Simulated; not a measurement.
All numbers below come from DFT PBE, scalar-relativistic, plane waves, PAW. All cells share a 420 eV cutoff and Γ-centred k meshes spaced at most about 0.3 Å⁻¹ (2π included). No spin polarisation in the final relaxations.

Temperature and zero-point effects are left out.

Two forms of HfH3F were relaxed alike.

1.

```cif
data_structure
_symmetry_space_group_name_H-M 'R3m:H'
_symmetry_Int_Tables_number 160
_cell_length_a 4.2500
_cell_length_b 4.2500
_cell_length_c 7.8530
_cell_angle_alpha 90.000
_cell_angle_beta 90.000
_cell_angle_gamma 120.000
_cell_volume 122.84
loop_
_atom_site_label
_atom_site_type_symbol
_atom_site_symmetry_multiplicity
_atom_site_Wyckoff_symbol
_atom_site_fract_x
_atom_site_fract_y
_atom_site_fract_z
_atom_site_occupancy
Hf1 Hf 3 a 0.33333 0.66667 0.63006 1
H1 H 9 b 0.69416 0.84708 0.15624 1
F1 F 3 a 0.33333 0.66667 0.35951 1
```

2.

```cif
data_structure
_symmetry_space_group_name_H-M 'Amm2'
_symmetry_Int_Tables_number 38
_cell_length_a 3.0355
_cell_length_b 5.6899
_cell_length_c 7.3880
_cell_angle_alpha 90.000
_cell_angle_beta 90.000
_cell_angle_gamma 90.000
_cell_volume 127.60
loop_
_atom_site_label
_atom_site_type_symbol
_atom_site_symmetry_multiplicity
_atom_site_Wyckoff_symbol
_atom_site_fract_x
_atom_site_fract_y
_atom_site_fract_z
_atom_site_occupancy
Hf1 Hf 2 a 0.00000 0.50000 0.55401 1
H1 H 2 a 0.00000 0.50000 0.81100 1
H2 H 4 e 0.50000 0.19661 0.13783 1
F1 F 2 b 0.50000 0.50000 0.35554 1
```

Problem. Which form is favoured at zero pressure, and by what margin per atom?

Solution. Cell 2 is lower, by 56 meV/atom. Cell 1 has space group R3m (No. 160), 8.2 Å³/atom and a gap of 1.78 eV on its mesh; cell 2 has space group Amm2 (No. 38), 12.8 Å³/atom and a gap of 2.08 eV. Counting F or H atoms around Hf (for each partner element, those within 1.25 times its shortest distance or 1.15 times the sum of covalent radii, where it is the nearest in units of that sum or under 1.3; a plus sign parts groups by distance over the sum of covalent radii), cell 1 has Hf 4+3 and cell 2 has Hf 7. Both come from invented guesses. A third cell relaxed alike, in Cm, lies 299 meV/atom below the lower of the two; the Amm2 cell fell into it when its atoms were moved at random.

Weakly bound directions are ill-defined at this level, which has no dispersion term (Amm2), and this can change margins and order among such cells. Spin–orbit coupling, which can matter for Hf, is left out. Kohn–Sham gaps at this level usually fall short of measured ones. With hydrogen, zero-point motion can shift such differences by 10 meV/atom or more. Cells relaxed within their symmetry can be saddle points.

Run times: 3 of the runs behind this (PBE cell relaxation; inputs of 5 to 10 atoms) needed 81 s to 2.7 min of wall time each, on one thread of Intel Xeon Platinum 8259CL (Skylake/Cascade Lake). Launch command: `dft run input.yaml --threads 1 --pin off --max-ram 2560MiB --backend cpu --events-out ev --progress --plain --runs-dir out`. The hosts were shared, so the times are rough. The program was a development build.
